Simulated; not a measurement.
**W9 slab, W18O slab, W9O slab: relaxing the atoms**

Aim: for W9 slab, W18O slab, W9O slab, 3 runs in a chain (relaxing the atoms).

Method: DFT r2SCAN, scalar-relativistic, plane waves, PAW.

### Step 1. The structure to begin with

The structure is orthorhombic, space group Cmmm (No. 65). Conventional cell: a = 3.165 Å, b = 4.476 Å, c = 33.904 Å, α = 90.00°, β = 90.00°, γ = 90.00°. Around W (site symmetry mm2) lie 6 W at 2.74 Å. W (site symmetry mm2) has 8 W at 2.74 Å as nearest neighbours. W (site symmetry mmm) has 8 W at 2.74 Å as nearest neighbours.

Coordinates:

```
W
1.0
     1.58250    2.23799    0.00000
    -1.58250    2.23799    0.00000
     0.00000    0.00000   33.90394
W
9
Direct
  0.00000 0.00000 0.23596
  0.50000 0.50000 0.30197
  0.00000 0.00000 0.36798
  0.50000 0.50000 0.43399
  0.00000 0.00000 0.50000
  0.50000 0.50000 0.56601
  0.00000 0.00000 0.63202
  0.50000 0.50000 0.69803
  0.00000 0.00000 0.76404
```

### Step 2. Relaxing the atoms: W9 slab, no spin

The input, input.yaml:

```yaml
crystal:
  lattice:
    - [1.5825, 2.2379929625, 0.0]
    - [-1.5825, 2.2379929625, 0.0]
    - [0.0, 0.0, 33.9039436996]
  atoms:
    - { symbol: W, position: [0.0, 0.0, 0.2359607505] }
    - { symbol: W, position: [0.5, 0.5, 0.3019705629] }
    - { symbol: W, position: [0.0, 0.0, 0.3679803752] }
    - { symbol: W, position: [0.5, 0.5, 0.4339901876] }
    - { symbol: W, position: [0.0, 0.0, 0.5] }
    - { symbol: W, position: [0.5, 0.5, 0.5660098124] }
    - { symbol: W, position: [0.0, 0.0, 0.6320196248] }
    - { symbol: W, position: [0.5, 0.5, 0.6980294371] }
    - { symbol: W, position: [0.0, 0.0, 0.7640392495] }
scf:
  occupations: { method: gaussian, width: 0.1 }
output:
  forces: true
  stress: false
  write_density: true
  write_potential: true
  elf: true
  volumetric_format: npy
hamiltonian:
  xc: r2scan
efield:
  axis: 3
  dipole_correction: true
kpoints:
  mp_grid: { grid: [16, 16, 1] }
relax:
  f_tol: 0.005
```

Launch:

```
$ dft run input.yaml --threads 8 --pin off --max-ram 20480MiB --backend cpu --events-out ev --progress --plain --runs-dir out
```

The log of the run:

```text
Warning: RAYON_NUM_THREADS=8 ignored (pool sized by the plan → 8); use --threads N
Engine: dft, x86_64-unknown-linux-gnu
Pseudopotentials: kind: paw
Pseudopotential: W, paw, valence charge 14, recommended cutoff 500 eV (meta_gga), W.paw
Functional definition: r2SCAN
  parameter k0 = 0.174
  parameter k1 = 0.065
  parameter a1 = 4.9479
  exchange = r2scan_x(k0 = k0, k1 = k1, a1 = a1)
  correlation = r2scan_c
Crystal: 9 atoms, lattice volume = 240.150 Å³
Basis set: ecut = 500 eV, 5967 PW (Γ), exchange–correlation on 80×80×1000 points (64 copies of the dense FFT grid, shifted against one another)
Bands: 76, of which v1, the nominal top of the filled ones, is band 63 counted from 1 (62 counted from 0)
Symmetry: 4 space group operations
k-points: 73 of 256
Non-local potential: W, projectors of the file, l = 0: 3, l = 1: 2, l = 2: 2, l = 3: 1
PAW form: soft (Blöchl's): semilocal exchange-correlation on the pseudo side does not see the compensation charge
PAW frozen core: W, regenerated for the run's functional (the file was generated under x = pbe(κ = 0.804, μ = 0.2195149727645171), c = pbe(β = 0.06672455060314922))
PAW one-centre angular grid: W, 590 points (default); XC on 160 Gauss nodes
Initial density: superposition of atomic densities (neutral atoms: chi_scale 0, normalization atom), corrected by the library's trained network
Initial wavefunctions: pseudopotential atomic-orbital guess
Functional: x = r2scan, c = r2scan; τ floored in thin density (d = 2e-4 eV/Å³)
SCF iter   1: F=—  HF=-93572.429882 eV  |F-HF|=—  |Δ(HF+E_count)|=         —  Δρ=8.02e-3  dr2=1.47e0  dr2_τ=4.48e-1  ethr=1.77e-3  p=0.000 e·Å  D=1.11e-13 V/Å  ΔV_dip=-0.00 eV  dr2_dipole=1.68e-6  V_vac-E_F(+/−)=5.09/5.09 eV  ⟨swp⟩=8.0  Hψ=25458  notcnv=0  defer=1
efield: sawtooth ramp at fractional position 0.9500 (placed from the atoms, in the widest stretch of the axis that holds none; the zero of the levels goes with the place), width 0.1000; the density the first Hamiltonian is built on has a dipole p = 0.000 e·Å; the dipole correction subtracts the counter field D = 1.11e-13 V/Å, which shifts the + side's vacuum level by -0.00 eV against the − side's; the planar-averaged density in the ramp window peaks in size at 4.4e-5 e/Å³
preconditioner: auto → LDOS  [metal: Δε(μ)=0.005 eV  Ē_g=5.286 eV  σ=0.100 eV  W_gap=0.03  n_scr=38 (ndim 8)  ℏωp=17.6 eV  f_vac=0.363  D(μ)=5.25/eV (n_scr^D=20)  β→1.0]
SCF iter   2: F=—  HF=-93572.532046 eV  |F-HF|=—  |Δ(HF+E_count)|=   1.02e-1  Δρ=2.65e-3  dr2=6.08e-2  dr2_τ=1.36e-2  ethr=1.17e-3  p=0.000 e·Å  D=6.47e-6 V/Å  ΔV_dip=-0.00 eV  dr2_dipole=1.11e-5  V_vac-E_F(+/−)=4.98/4.98 eV  ⟨swp⟩=2.3  Hψ=7215  notcnv=0  defer=416
SCF iter   3: F=—  HF=-93572.530297 eV  |F-HF|=—  |Δ(HF+E_count)|=   1.75e-3  Δρ=7.43e-4  dr2=5.92e-3  dr2_τ=3.83e-4  ethr=4.82e-5  p=0.000 e·Å  D=1.23e-7 V/Å  ΔV_dip=-0.00 eV  dr2_dipole=3.73e-7  V_vac-E_F(+/−)=5.00/5.00 eV  ⟨swp⟩=3.0  Hψ=8527  notcnv=0  defer=423
SCF iter   4: F=—  HF=-93572.530420 eV  |F-HF|=—  |Δ(HF+E_count)|=   1.22e-4  Δρ=2.63e-4  dr2=4.97e-4  dr2_τ=3.75e-5  ethr=4.70e-6  p=-0.000 e·Å  D=-1.11e-7 V/Å  ΔV_dip=0.00 eV  dr2_dipole=3.14e-8  V_vac-E_F(+/−)=5.00/5.00 eV  ⟨swp⟩=2.6  Hψ=7939  notcnv=0  defer=423
SCF iter   5: F=—  HF=-93572.529839 eV  |F-HF|=—  |Δ(HF+E_count)|=   5.81e-4  Δρ=7.30e-5  dr2=2.24e-5  dr2_τ=1.86e-6  ethr=3.95e-7  p=-0.000 e·Å  D=-1.54e-7 V/Å  ΔV_dip=0.00 eV  dr2_dipole=5.59e-9  V_vac-E_F(+/−)=5.00/5.00 eV  ⟨swp⟩=3.1  Hψ=9951  notcnv=0  defer=376
SCF iter   6: F=—  HF=-93572.529846 eV  |F-HF|=—  |Δ(HF+E_count)|=   6.77e-6  Δρ=2.74e-5  dr2=5.15e-6  dr2_τ=2.53e-7  ethr=1.78e-8  p=-0.000 e·Å  D=-3.08e-8 V/Å  ΔV_dip=0.00 eV  dr2_dipole=7.83e-10  V_vac-E_F(+/−)=5.00/5.00 eV  ⟨swp⟩=3.2  Hψ=10446  notcnv=0  defer=376
SCF iter   7: F=—  HF=-93572.529847 eV  |F-HF|=—  |Δ(HF+E_count)|=   1.52e-6  Δρ=1.13e-5  dr2=1.07e-6  dr2_τ=1.32e-8  ethr=4.08e-9  p=-0.000 e·Å  D=-1.14e-8 V/Å  ΔV_dip=0.00 eV  dr2_dipole=4.41e-11  V_vac-E_F(+/−)=5.00/5.00 eV  ⟨swp⟩=2.1  Hψ=7178  notcnv=0  defer=376
SCF iter   8: F=-93572.529848 eV  HF=-93572.529848 eV  |F-HF|=6.98e-8  |Δ(HF+E_count)|=   3.91e-7  Δρ=3.96e-6  dr2=1.18e-7  dr2_τ=9.26e-9  ethr=4.96e-10  p=0.000 e·Å  D=2.21e-9 V/Å  ΔV_dip=-0.00 eV  dr2_dipole=2.39e-12  V_vac-E_F(+/−)=5.00/5.00 eV  ⟨swp⟩=13.8  Hψ=46802  notcnv=0
SCF 1 converged in 8 iterations: F = -93572.529848 eV  dr2 = 1.18e-7
relax step   1: F+E_penalty+E_count = -93572.52984767 eV  Δ(F+E_penalty+E_count) = +0.000e0 eV  max|allowed force component| = 7.576e-1 eV/Å  Δτ_max = 0.0000 Å  (8 SCF iters, dr2 threshold 6.25e-7 eV, accepted)
[... from here on, the SCF cycles and remarks between the steps are left out ...]
relax step   2: F+E_penalty+E_count = -93572.25218240 eV  Δ(F+E_penalty+E_count) = +2.777e-1 eV  max|allowed force component| = 2.139e0 eV/Å  Δτ_max = 0.1880 Å  (7 SCF iters, dr2 threshold 3.59e-5 eV, rejected (line search))
relax step   3: F+E_penalty+E_count = -93572.57791967 eV  Δ(F+E_penalty+E_count) = -4.807e-2 eV  max|allowed force component| = 3.277e-1 eV/Å  Δτ_max = 0.0898 Å  (9 SCF iters, dr2 threshold 1.00e-7 eV, accepted)
relax step   4: F+E_penalty+E_count = -93572.58670813 eV  Δ(F+E_penalty+E_count) = -8.788e-3 eV  max|allowed force component| = 2.051e-2 eV/Å  Δτ_max = 0.0237 Å  (6 SCF iters, dr2 threshold 6.71e-6 eV, accepted)
relax step   5: F+E_penalty+E_count = -93572.58665244 eV  Δ(F+E_penalty+E_count) = +5.569e-5 eV  max|allowed force component| = 3.346e-2 eV/Å  Δτ_max = 0.0053 Å  (7 SCF iters, rejected (line search))
relax step   6: F+E_penalty+E_count = -93572.58670879 eV  Δ(F+E_penalty+E_count) = -6.547e-7 eV  max|allowed force component| = 2.094e-2 eV/Å  Δτ_max = 0.0000 Å  (6 SCF iters, accepted)
relax step   7: F+E_penalty+E_count = -93572.58664363 eV  Δ(F+E_penalty+E_count) = +6.515e-5 eV  max|allowed force component| = 3.319e-2 eV/Å  Δτ_max = 0.0060 Å  (6 SCF iters, rejected (line search))
relax step   8: F+E_penalty+E_count = -93572.58676583 eV  Δ(F+E_penalty+E_count) = -5.704e-5 eV  max|allowed force component| = 3.268e-4 eV/Å  Δτ_max = 0.0025 Å  (6 SCF iters, accepted)
NSCF: frozen V_eff on 73 k-points
the band table was solved once a step of the walk had ended and its energy, with any forces and stress, was formed, with the checks that follow a solve (31969 applications of the Hamiltonian). They found nothing against the state; the energy, forces and stress were not computed again (output.eigenvalues in the input reference)
iter 1 solved again at ethr=7.86e-12 eV; its pass at ethr=3.10e-3 eV (dr2=9.91e-9 eV) is discarded
SCF iter   1: F=—  HF=-93572.586766 eV  |F-HF|=—  |Δ(HF+E_count)|=         —  Δρ=1.44e-6  dr2=1.03e-8  dr2_τ=5.83e-10  ethr=7.86e-12  p=0.000 e·Å  D=8.51e-9 V/Å  ΔV_dip=-0.00 eV  dr2_dipole=1.52e-12  V_vac-E_F(+/−)=4.87/4.87 eV  ⟨swp⟩=1.0  Hψ=16124  notcnv=0
efield: sawtooth ramp at fractional position 0.9500 (kept from the solve that this one continues, or follows in the run), width 0.1000; the density the first Hamiltonian is built on has a dipole p = 0.000 e·Å; the dipole correction subtracts the counter field D = 8.51e-9 V/Å, which shifts the + side's vacuum level by -0.00 eV against the − side's; the planar-averaged density in the ramp window peaks in size at 3.3e-6 e/Å³
preconditioner: auto → LDOS  [metal: Δε(μ)=0.017 eV  Ē_g=5.347 eV  σ=0.100 eV  W_gap=0.10  n_scr=38 (ndim 8)  ℏωp=17.6 eV  f_vac=0.365  D(μ)=5.39/eV (n_scr^D=20)  β→1.0]
SCF iter   2: F=-93572.586766 eV  HF=-93572.586766 eV  |F-HF|=2.33e-9  |Δ(HF+E_count)|=   7.36e-9  Δρ=8.09e-7  dr2=5.11e-9  dr2_τ=1.65e-10  ethr=7.86e-12  p=0.000 e·Å  D=2.93e-9 V/Å  ΔV_dip=-0.00 eV  dr2_dipole=1.08e-15  V_vac-E_F(+/−)=4.87/4.87 eV  ⟨swp⟩=11.9  Hψ=40163  notcnv=0
SCF 9 converged in 2 iterations: F = -93572.586766 eV  dr2 = 5.11e-9
NSCF: frozen V_eff on 73 k-points
the band table was solved once a step of the walk had ended and its energy, with any forces and stress, was formed, with the checks that follow a solve (25301 applications of the Hamiltonian). They found nothing against the state; the energy, forces and stress were not computed again (output.eigenvalues in the input reference)
WARN: The output density's exchange-correlation potential varies sharply where the density is thin. Do not read a vacuum level from v_tot or v_xc, or from such a field of the output density. On a cell that repeats whose density bears no net charge and no dipole along the vacuum's axis use v_es (v_loc + v_h of the components); under efield.dipole_correction with no amplitude use v_es + v_field, which holds any external_charges[].barrier, or the levels of the report's work_function block, which leave it out; under a non-zero efield.amplitude the vacuum is tilted and has no level; on a cell that repeats and bears such a dipole with no correction it is tilted too, and efield.dipole_correction with no amplitude gives each side of its ramp a level where efield: is served; in a cell that repeats whose density bears a net charge (total_charge, or a fill off its count) it is curved and has none; of a slab under crystal.periodic whose density bears no net charge use v_es, which has a level on each side, short of where the two are joined; of another it falls or rises all the way out and has none; of a slab beside external_charges read slab_vacuum_level instead, which it has where they leave it neutral. The grid or the basis barely resolves most such structure, and the values can differ between equally converged runs; as a rule a tighter scf.convergence.dr2_threshold does not remove it. Where the density itself ripples (under the LDA too) a higher basis.ecutwfc lessens it. The files hold the spikes' plane waves up to the density's cutoff. Files: v_tot_of_output_density and the like, and their columns of v_z.tsv (output.write_potential); v_xc_of_output_density and the like, and their columns of v_comp_z.tsv (output.write_potential_components). Measured: with its Gaussian average of σ = 0.25 Å subtracted twice, the exchange-correlation potential is over 0.1 eV at 1024 of the grid points where the equally averaged density (valence and model cores) is under 1e-3 e/Å³, and 0.890 eV at the most among them, at an averaged density of 1.7e-8 e/Å³. The input density's (outcome.potential() and, of a run that writes arrays, v_tot and v_xc) is over 0.1 eV, so measured, at 64 points of its own thin density, 0.195 eV at the most. See output.write_potential in the manual, Limitations
SCF converged after 2 iterations
Free energy (F): -93572.586766 eV
Harris-Foulkes:  -93572.586766 eV  (|F-HF|=2.33e-9)
Internal energy: -93572.559793 eV  (E = F + TS)
E sigma→0 (E₀):  -93572.573279 eV
Entropy (-TS):   -0.026973 eV (-2.997 meV/atom)
Fermi energy:    11.418360 eV
Dipole field:    D = 0.000000 V/Å  (p = 0.000000 e·Å, saw-weighted, corrected)
Work function:   Φ+ = 4.8726 eV   Φ− = 4.8726 eV
Levels:          The Fermi level and band energies are counted from a zero that moves with the ramp; work functions are not
--- Per-component energies (eV) ---
  E_band       = -2246.132606
  E_kinetic    = 4051.480992
  E_local      = -197829.183556  (includes V_loc(G=0)·N_el)
  E_nonlocal   = 12.056262
  E_hartree    = 97466.117105
  E_xc         = -2238.248650
  E_vxc        = -2334.905435  (∫ρ·V_xc dr)
  E_paw        = -77338.497192  (= ΣΔE_a)
  E_vpaw       = -1198.637240  (= ΣTr[D̂ρ^β])
  E_aug_tail   = -0.000481  (compensation charges beyond the density's cutoff)
  E_vtau       = 120.804116  (kinetic-family band-sum trace: ∫τ·v_τ [+ j·A + Jᵃ·Aᵃ] dr)
  E_efield     = 0.000000  (sawtooth field / dipole correction)
  E_vefield    = 0.000000  (∫n·V_field dr)
  E_ewald      = 82309.007266
  E_core_change = -5.291539  (= ΣΔE_core)
  E_smearing   = -0.026973  (= −TS)
  E_closure    = -0.000000  (closes the sum)
  Σ components = -93572.586766   (vs F -93572.586766, Δ=0.00e0)
--- Forces (eV/Å), atoms counted from 1 ---
  atom   1  W      0.00000000     0.00000000    -0.00032964
  atom   2  W      0.00000000     0.00000000    -0.00005455
  atom   3  W      0.00000000     0.00000000    -0.00007324
  atom   4  W      0.00000000     0.00000000    -0.00007545
  atom   5  W      0.00000000     0.00000000     0.00000037
  atom   6  W      0.00000000     0.00000000     0.00007515
  atom   7  W      0.00000000     0.00000000     0.00007345
  atom   8  W      0.00000000     0.00000000     0.00005449
  atom   9  W      0.00000000     0.00000000     0.00032936
  max |Σ_I F_I| component: 6.44e-8 eV/Å
--- Band table (eV; the first three rows and the last of 73) ---
  k-point 0: bands = ["-64.6298", "-64.6136", "-64.5846", "-64.5656", "-64.5307", "-64.5120", "-64.4931", "-64.3728", "-64.3728", "-28.8805", "-28.7961", "-28.6580", "-28.4736", "-28.2324", "-27.9943", "-27.9686", "-27.9352", "-27.8768", "-27.8093", "-27.7752", "-27.7127", "-27.6346", "-27.6289", "-27.5655", "-27.5594", "-27.5594", "-27.5594", "-27.5511", "-27.5507", "-27.5451", "-27.5451", "-27.5321", "-27.4257", "-27.4255", "-27.2826", "-27.2826", "1.4272", "1.8112", "2.4398", "3.2286", "4.0322", "4.6268", "4.8580", "4.9634", "4.9665", "7.6991", "7.8260", "8.0693", "8.4161", "8.8512", "9.2984", "9.5384", "9.5578", "9.6933", "9.8036", "9.9550", "10.0240", "10.0777", "10.0864", "10.2222", "10.2332", "10.2345", "10.5658", "10.9307", "11.1590", "11.7223", "12.0033", "12.0290", "13.1627", "13.2068", "13.2673", "13.4004", "13.5223", "13.6606", "13.7910", "13.8075"]
[... 3 lines left out ...]
--- Relaxed structure (8 steps of the walk, 5 accepted, 0 SCFs on fresh bases) ---
  F+E_penalty+E_count = -93572.58676583 eV   max|allowed force component| = 3.268e-4 eV/Å
  atoms:
    - { symbol: W, position: [0.0, 0.0, 0.23783686797370876] }
    - { symbol: W, position: [0.5, 0.5, 0.301484669991017] }
    - { symbol: W, position: [0.0, 0.0, 0.36786089987044895] }
    - { symbol: W, position: [0.5, 0.5, 0.4339254807897899] }
    - { symbol: W, position: [0.0, 0.0, 0.4999999990499077] }
    - { symbol: W, position: [0.5, 0.5, 0.5660745182967778] }
    - { symbol: W, position: [0.0, 0.0, 0.6321390996857236] }
    - { symbol: W, position: [0.5, 0.5, 0.6985153306993772] }
    - { symbol: W, position: [0.0, 0.0, 0.7621631336432492] }
```

Run time: 1.7 min. Hardware: 8 threads of AMD EPYC 9R45 (Zen 5), shared host; peak memory 3.2 GiB.

The steps of the relaxation:

| step | energy from step 1 (eV/cell) | largest force component (eV/Å) |
| --- | --- | --- |
| 1 | 0.0000 | 0.7576 |
| 2 | 0.2777 | 2.1389 |
| 3 | -0.0481 | 0.3277 |
| 4 | -0.0569 | 0.0205 |
| 5 | -0.0568 | 0.0335 |
| 6 | -0.0569 | 0.0209 |
| 7 | -0.0568 | 0.0332 |
| 8 | -0.0569 | 0.0003 |

Step 1 is the start. Steps 2, 5, 7 were tried and not accepted.

The cell repeats along c, and a dipole correction in the vacuum removes the field between the copies.

The maps below are laid out on this run's own conventional cell (a, b, c = 3.165, 4.476, 33.904 Å).

Density in a lattice plane of the grid's cell (edges 3.17 and 33.90 Å, at 0.000 of the third edge), which holds W.

Values in e/Å³, 12 rows by 6 columns:
```
0.00 0.00 0.00 0.00 0.00 0.00
0.01 0.01 0.01 0.01 0.01 0.01
5.12 3.01 0.45 0.29 0.45 3.01
0.44 0.41 0.46 0.56 0.46 0.41
0.29 0.40 1.98 3.95 1.98 0.40
3.52 4.23 0.50 0.27 0.50 4.23
0.29 0.40 1.98 3.95 1.98 0.40
0.44 0.41 0.46 0.56 0.46 0.41
5.12 3.01 0.45 0.29 0.45 3.01
0.01 0.01 0.01 0.01 0.01 0.01
0.00 0.00 0.00 0.00 0.00 0.00
0.00 0.00 0.00 0.00 0.00 0.00
```
Columns run along the first of these edges and rows up along the second, over one cell in 6 and 12 even steps from the bottom left corner. Atoms in the plane (fractional): W at (0.00, 0.24), W at (0.50, 0.30), W at (0.00, 0.37), W at (0.50, 0.43), W at (0.00, 0.50), W at (0.50, 0.57), W at (0.00, 0.63), W at (0.50, 0.70), W at (0.00, 0.76).

ELF in the same plane.

Ten even steps from '0' (0.00) to '9' (0.70):
```
000000
000000
000000
114741
792629
529092
973637
344344
638983
092529
638983
344344
973637
529092
792629
114741
000000
000000
000000
000000
```
Columns run along the first of these edges and rows up along the second, over one cell in 6 and 20 even steps from the bottom left corner. Atoms in the plane (fractional): W at (0.00, 0.24), W at (0.50, 0.30), W at (0.00, 0.37), W at (0.50, 0.43), W at (0.00, 0.50), W at (0.50, 0.57), W at (0.00, 0.63), W at (0.50, 0.70), W at (0.00, 0.76).

Both are smooth fields of the valence electrons: close to the nuclei they are not physical.

Outside the cores ELF peaks at 0.63 between the atoms, 1.8 Å from W.

(Continued in part 2 of 2.)
